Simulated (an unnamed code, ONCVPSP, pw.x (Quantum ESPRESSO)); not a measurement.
## B: does the ONCV potential hold in the solid?

* Element: B (Z = 5)
* Generator: ONCVPSP 4.0.1.1 (patched build)
* Type: optimised norm-conserving Vanderbilt (ONCV)
* Functional: LDA (Perdew-Wang 92)
* Relativity: scalar-relativistic
* Frozen core: [He]
* Valence charge: 3
* Reference configuration: 2s2 2p1
* Partial waves: 2s: rc 1.70 bohr, ncon 4, nbas 8, qcut 3 1/bohr, 3 projectors, debl 2.9 Ha; 2p: rc 1.90 bohr, ncon 4, nbas 8, qcut 4.8 1/bohr, 2 projectors, debl 1.4 Ha; d scattering state at 0.29 Ha: rc 1.75 bohr, ncon 3, nbas 7, qcut 4.9 1/bohr, 2 projectors, debl 1 Ha
* Local potential: polynomial inside 1.40 bohr (lpopt 3, dvloc0 2 Ha)
* Core correction: none

Atomic tests: cutoffs needed: 25 Ha and 56 Ha (the cutoffs (Ha) at which the residual kinetic energy of the hardest occupied pseudo-wave falls to 1 and 0.1 mHa per electron); ghost test: no bound ghost flagged; no localised positive-energy state flagged; largest excitation error: +128 meV (all-electron minus pseudo) for 2s1 2p0, out of 4 test configurations.

Crystal test: fcc B in pw.x 7.5, no spin, 18³ k-points, Fermi–Dirac smearing 0.01 Ry, cutoffs 130/520 Ry. The reference is all-electron LAPW (unnamed code) with the same functional, mesh and smearing; V0 and B0 come from Birch–Murnaghan fits to the pressures at five volumes. Errors are pseudo minus all-electron; Δ is the rms difference of the E(V) curves that follow from these fits, minima aligned, over ±6 % about the mean V0. Mesh and smearing are coarse, so the numbers serve the comparison and aren't converged zero-temperature values; the lattice is a test structure that the element need not adopt.

```csv
V (Å³/atom),P all-electron (GPa),P pseudo (GPa)
5.426,15.46,5.21
5.569,6.88,-2.47
5.712,-0.74,-9.28
5.855,-7.51,-15.32
5.998,-13.52,-20.68
```

All-electron: a0 = 2.835 Å (V0 = 5.70 Å³/atom), B0 = 289.8 GPa.

Pseudopotential: mean pressure error (GPa): -8.62; a0 (Å): 2.806; a0 error (%): -1.04; B0 error (%): +0.4; Δ (meV/atom): 11.2. This is a poor potential for the solid.

At the middle volume, how do free energy and pressure move when the wave cutoff is lowered (ecutrho kept at four times it)?

| cutoff (Ry) | shift of F (meV/atom) | shift of P (GPa) |
| --- | --- | --- |
| 58 | +35.2 | -0.98 |
| 78 | +25.9 | +0.28 |
| 104 | +8.6 | -1.33 |

The run at the middle volume (195 k-points, 5 iterations) took about 26 s on one core of a shared host (Neoverse-N1, 64 threads, 124 GiB, load 58).
